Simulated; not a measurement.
The calculation used DFT PBE, scalar-relativistic, plane waves, PAW. All cells share a 420 eV cutoff and Γ-centred k meshes spaced at most about 0.3 Å⁻¹ (about 0.25 or finer for metals, 2π included). No spin polarisation.

Temperature and zero-point effects are left out.

Problem. Which of these relaxed structures of IrRh2 is the lowest in energy?
A. Space group P-3m1 (No. 164), trigonal, a = 2.733 Å, c = 13.220 Å. Ir is surrounded by 3 Rh at 2.72 Å and 9 Ir at 2.72–2.73 Å; Rh on its first site has 9 Rh at 2.71–2.73 Å and 3 Ir at 2.72 Å; around Rh on its second site lie 12 Rh at 2.69–2.73 Å.
B. Space group P-3m1 (No. 164), trigonal, a = 2.717 Å, c = 6.658 Å. Around Ir lie 6 Rh at 2.71 Å and 6 Ir at 2.72 Å; around Rh lie 3 Ir at 2.71 Å and 9 Rh at 2.72–2.73 Å.

Solution. B. The other, A, lies 56 meV/atom higher. Counting all near atoms (those within 1.25 times the shortest distance at each site): B has Ir 12, Rh 12; A has Ir 12, Rh 12. Both come from invented guesses.

These runs have no spin–orbit coupling, which can matter for Ir. Cells relaxed within their symmetry can be saddle points. Some candidate types were left out of the draw beforehand, so a known form may be missing.
